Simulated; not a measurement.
# Two states of PdF2

```
Pd F
1.0
     4.97792    0.00000    0.00000
     0.00000    4.97792    0.00000
     0.00000    0.00000    3.27224
Pd F
2 4
Direct
  0.00000 0.00000 0.00000
  0.50000 0.50000 0.50000
  0.30400 0.30400 0.00000
  0.69600 0.69600 0.00000
  0.80400 0.19600 0.50000
  0.19600 0.80400 0.50000
```

The numbers come from plane-wave PAW DFT: PBE, with U_eff = 3.59 eV on Pd d (all-electron-ortho-atomic projectors), 420 eV, 5×5×7 Γ-centred k points, gaussian occupations (width 0.028 eV). Nothing was relaxed.

State A: Pd1 up, Pd2 up (collinear spin). State B: Pd1 down, Pd2 up (collinear spin).

**Question.** Which state is lower, and how do they differ?

**Answer.** State B is lower by 42.2 meV an atom at zero smearing.

```tsv
state	free energy (meV/atom)	largest moment in a small sphere (μB)	net moment (μB/cell)	gap on mesh (eV)	pressure (GPa)	largest force (eV/Å)
A	42.2	1.42	4.00	0.75	11.4	0.15
B	0.0	1.34	0.00	2.00	10.2	0.26
```

Origin: a known structure type with other elements, at an estimated volume, so it need not be a known compound. Caveats: atoms or cell far from equilibrium; an odd or shifted mesh can miss the band edges, so this level's true gap may be smaller.

Of two timed runs behind this (inputs of 6 atoms), the shorter took 55 s of wall time and the longer 2 min, on one thread (processor not recorded). Launch command: `dft run input.yaml --threads 1 --pin off --max-ram 2560MiB --backend cpu --events-out ev --progress --plain --runs-dir out`. The program was a development build.
